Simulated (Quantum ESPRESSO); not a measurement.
AlCl: zone-centre phonons under several settings

```
Al Cl
1.0
     0.00000    2.84863    2.84863
     2.84863    0.00000    2.84863
     2.84863    2.84863    0.00000
Al Cl
1 1
Direct
  0.50000 0.50000 0.50000
  0.00000 0.00000 0.00000
```

The cell was built by a generator and needn't be a form met in nature.

All runs used Quantum ESPRESSO 7.5; potentials GBRV 1.5 PBEsol; k mesh 6 × 6 × 6, shifted; no spin polarisation; cutoff 612 eV.

| level | geometry | occupations | volume (Å³/atom) | pressure (GPa) | lowest optical mode without the field (cm⁻¹) |
| --- | --- | --- | --- | --- | --- |
| PBEsol | relaxed at 0 GPa | smeared at first, fixed for the response | 25.99 | 0.0 | 55 |
| PBEsol | relaxed at 10 GPa | smeared at first, fixed for the response | ? | 10.0 | ? |
| PBEsol | relaxed at 80 GPa | fermi-dirac, width 0.05 eV | 11.09 | 80.0 | 387 |

Question: What stands in the row left open?

Answer: Volume 19.85 Å³/atom; lowest optical mode without the field 164 cm⁻¹.

Caveats: the cell is more than 3 GPa from zero pressure, which shifts response properties (some runs); the mesh is thin for the phonons of a metal (some runs); the volume moved by over 15 % at a fixed basis, so the end points are rough (some runs).

For the row left open. Caveat: the cell is more than 3 GPa from zero pressure, which shifts response properties.

Timing: 3 timed runs behind this (PBEsol phonon) took 91 s to 3 min of wall time each, on one thread of AMD EPYC 7R13 (Zen 3). The hosts were shared, so the times are rough.
